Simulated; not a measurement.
Theory: DFT PBE, scalar-relativistic, plane waves, PAW. All cells share a 420 eV cutoff and Γ-centred k meshes spaced about 0.3 Å⁻¹ or finer (0.25 for metals, 2π included). No spin polarisation.

Relaxed structures of Be2Zn3Te3, with energies over the first row. Coordination counts Te atoms around Be and Zn (those within 1.25 times the shortest such distance or 1.15 times the sum of covalent radii; the shortest distance is added where it is long for a bond; a slash parts the counts of unlike sites).

| # | form | sites | V (Å³/atom) | coordination | ΔE (meV/atom) |
| --- | --- | --- | --- | --- | --- |
| 1 | P-4m2 | Be 2g; Zn 2g, 1d; Te 2f, 1a | 25.2 | Be 4, Zn 2/8 from 4.4 Å | 0 |
| 2 | Cmmm | Be 4h; Zn 4j, 2b; Te 4k, 2a | 29.1 | Be 2, Zn 2 | 184 |

A further structure, relaxed alike:

```yaml
crystal:
  lattice:
    - [4.08054, 0.00000, 0.00000]
    - [-2.04027, 3.53385, 0.00000]
    - [0.00000, 0.00000, 12.75907]
  atoms:
    - { symbol: Be, position: [0.33333, 0.66667, 0.42430] }
    - { symbol: Be, position: [0.00000, 0.00000, 0.17083] }
    - { symbol: Zn, position: [0.66667, 0.33333, 0.69696] }
    - { symbol: Zn, position: [0.33333, 0.66667, 0.86258] }
    - { symbol: Zn, position: [0.00000, 0.00000, 0.75791] }
    - { symbol: Te, position: [0.33333, 0.66667, 0.23082] }
    - { symbol: Te, position: [0.00000, 0.00000, 0.97626] }
    - { symbol: Te, position: [0.66667, 0.33333, 0.48535] }
```

Question: Where does it fall in the ranking, and at what energy?

Answer: It is the lowest, 71 meV/atom below row 1, with space group P3m1 (No. 156) and 23.0 Å³/atom. Counting Te atoms around Be and Zn, this cell has Be 4, Zn 1/3 and row 1 has Be 4, Zn 2/8 from 4.4 Å. Around Be on its first site lie 4 Te at 2.47–2.48 Å; Be on its second site is surrounded by 4 Te at 2.48 Å; Zn on its first site has 3 Zn at 2.48 Å, 1 Te at 2.70 Å and 3 Zn at 3.16 Å; around Te on its first site lie 4 Be at 2.47–2.48 Å; 4 more sites not described.

These runs have no spin–orbit coupling, which can matter for Te. With atoms moved at random, the further cell came back, yet its phonons dip to 24i cm⁻¹, so its stability is open. With atoms moved at random, row 1 went lower on a coarse mesh, which no converged run confirmed. Other cells relaxed within their symmetry can be saddle points. Some structure types and database cells were kept out of the candidates from the start, so a known form may be missing.

Wall time of the runs, where recorded: PBE cell relaxation (3 runs, 8 atoms), 2.3 to 3.2 min each on one thread; PBE phonon run, 23 min on 3 threads. They ran on Intel Xeon Gold 6455B (Sapphire Rapids). Launch command of the longest: `dft run input.yaml --threads 3 --pin off --max-ram 7680MiB --backend cpu --events-out ev --progress --plain --runs-dir out`. This isn't a like-for-like benchmark. The hosts were shared with other jobs. The program was a development build.
